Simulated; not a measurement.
These are results of DFT PBE, scalar-relativistic, plane waves, PAW, not measurements. All cells share a 420 eV cutoff and Γ-centred k meshes spaced at most about 0.3 Å⁻¹ (about 0.25 or finer for metals, 2π included). Spin is collinear in cells that carry moments; the others ran without spin or lost their moments.

Temperature and zero-point effects are left out.

Two relaxed structures of MgNi5S6:

A. (no moments)

```xyz
12
Lattice="3.4100 0.0000 0.0000 0.0000 3.4100 0.0000 0.0000 0.0000 14.4312" Properties=species:S:1:pos:R:3 pbc="T T T"
Mg    0.0000    0.0000    0.0000
Ni    0.0000    0.0000    9.5406
Ni    1.7050    1.7050   11.9563
Ni    1.7050    1.7050    2.4750
Ni    0.0000    0.0000    4.8906
Ni    1.7050    1.7050    7.2156
S     0.0000    0.0000   11.8088
S     1.7050    1.7050    0.0000
S     0.0000    0.0000    2.6224
S     1.7050    1.7050    4.8660
S     0.0000    0.0000    7.2156
S     1.7050    1.7050    9.5652
```

B. (opposed, unequal moments (Ni +0.6, Ni -0.8 μB) on the magnetic atoms, averaged by element; signs in the order of the file 0 + + − − − 0 0 0 0 0 0)

```xyz
12
Lattice="6.0429 0.0000 0.0000 -3.0215 5.2333 0.0000 0.0000 0.0000 5.4238" Properties=species:S:1:pos:R:3 pbc="T T T"
Mg    0.0000    0.0000    2.7119
Ni    0.0000    3.4889    2.7119
Ni    3.0215    1.7444    2.7119
Ni    0.0000    3.4889    0.0000
Ni    0.0000    0.0000    0.0000
Ni    3.0215    1.7444    0.0000
S     2.0837    0.0000    1.3024
S    -1.0419    1.8046    1.3024
S     1.9796    3.4287    1.3024
S     3.9592    0.0000    4.1215
S     1.0419    1.8046    4.1215
S    -1.9796    3.4287    4.1215
```

Task: Which would you expect to be lower, and how large is the difference?

Result: B is lower, by 29 meV/atom. A has Mg and Ni ordered on rock salt sites, space group P4/mmm (No. 123), 14.0 Å³/atom and no gap on its mesh; B has Mg and Ni ordered on nickel arsenide sites, space group P-31m (No. 162), 14.3 Å³/atom and no gap. Their magnetic states differ too, which can make part of the margin. In A, Mg is surrounded by 4 S at 2.41 Å and 2 S at 2.62 Å; Ni on a site of symmetry 4mm is surrounded by 6 S at 2.27–2.41 Å; around S on a site of symmetry 4mm lie 1 Ni at 2.27 Å, 4 Ni at 2.42 Å and 1 Mg at 2.62 Å; 5 more sites not described. In B, Mg is surrounded by 6 S at 2.52 Å and 2 Ni at 2.71 Å; Ni on a site of symmetry 32 has 6 S at 2.43 Å and 2 Ni at 2.71 Å; around S lie 5 Ni at 2.37–2.46 Å and 1 Mg at 2.52 Å; 2 more sites not described. Both come from invented guesses.

The k mesh leaves some 4 meV/atom of noise in the energy of each metallic cell. No Hubbard U is applied to the 3d shell of Ni. Another magnetic order may lie lower. Cells relaxed within their symmetry can be saddle points.
